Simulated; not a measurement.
# ZnS: the change of energy less free atoms and pressure with volume scale

Results calculated with an electronic-structure code, not measured. Periodic Kohn-Sham DFT of a crystal at fixed atoms, scaled to volume_scale times the given cell; pressure positive in compression, energy less spherical unpolarised free atoms, largest_vzz the field gradient of largest size among the nuclei.

The cell before it is scaled or strained (space group Fm-3m, No. 225):
```
ZnS
1.0
      0.0000     2.5517     2.5517
      2.5517     0.0000     2.5517
      2.5517     2.5517     0.0000
Zn S
1 1
Direct
  0.00000 0.00000 0.00000
  0.50000 0.50000 0.50000
```

Settings of every row: method all-electron LAPW; functional PBE; relativity scalar; k mesh 15x15x15; filling fermi-dirac; smearing width 0.05 eV; basis error target 1 meV/atom; nucleus gaussian.

Atom start moment: 0 on all atoms.

Limits: the cell comes from a prototype or a list of computed structures and needn't be the stable phase.

| row | volume scale | V (Å³/atom) | energy less free atoms (eV/atom) | pressure (GPa) |
| --- | --- | --- | --- | --- |
| 1 | 0.95 | 15.784 | -3.0883 | 5.005 |
| 2 | 0.975 | 16.199 | -3.0977 | 2.352 |
| 3 | 1 | 16.615 | ? | ? |
| 4 | 1.025 | 17.03 | -3.0982 | -1.972 |
| 5 | 1.05 | 17.445 | -3.0907 | -3.725 |

Question: what energy less free atoms and pressure should row 3 give?

Worked fit of energy less free atoms. Take u = (V_r/V)^(2/3) − 1 with V_r = 16.614 Å³ an atom, which is twice the finite (Eulerian) strain; such expansions in the strain, on which the Birch-Murnaghan equation of state is built, carry the rest volume and the bulk modulus. The shown rows have u = 0.03476, 0.01701, -0.01635, -0.03201. Least squares give energy less free atoms = −3.10076 + 0.0083 × u + 10.072 × u² eV/atom; a straight line predicts inner rows, each left out in turn, worse (root mean square 0.0065 against 3.1e-06 eV/atom). All shown rows lie on it to the printed digit. Its lowest point lies at u = -0.0004, or V = 16.62 Å³ an atom, and the curvature there gives the bulk modulus at fixed shape and fractions, B = (4/9)(1 + u)² E″(u)/V = 86.2 GPa. The withheld row has u = -4e-05, so the fit gives −3.10076 + 0.0083 × (-4e-05) + 10.072 × (-4e-05)² = -3.1008 eV/atom.

The calculation gave -3.1007 eV/atom. The fit lies 0.0001 eV/atom (0.81 % of the column's range) below it, one unit of the last digit.

Worked fit of pressure. Take u = (V_r/V)^(2/3) − 1 with V_r = 16.614 Å³ an atom, which is twice the finite (Eulerian) strain; such expansions in the strain, on which the Birch-Murnaghan equation of state is built, carry the rest volume and the bulk modulus. The shown rows have u = 0.03476, 0.01701, -0.01635, -0.03201. Least squares give pressure = 0.0424 + 129.645 × u + 375.73 × u² GPa; a straight line predicts inner rows, each left out in turn, worse (root mean square 0.24 against 0.012 GPa). The rows lie off it by 0.002, -0.004, 0.005, -0.002 (root mean square 0.0035 GPa). The pressure vanishes at u = -0.0003, or V = 16.62 Å³ an atom, and there the bulk modulus at fixed shape and fractions is B = −V dP/dV = (2/3)(1 + u) dP/du = 86.2 GPa. The withheld row has u = -4e-05, so the fit gives 0.0424 + 129.645 × (-4e-05) + 375.73 × (-4e-05)² = 0.037 GPa.

The calculation gave 0.041 GPa. The fit lies 0.004 GPa (9.8 % of the value, 0.046 % of the column's range) below it; its largest miss of a shown row is 0.005 GPa.

Cost: 5 timed runs behind this (inputs of 2 atoms) took 19 to 26 s of wall time each (median 20 s), on one thread (processor not recorded). The program was a development build.
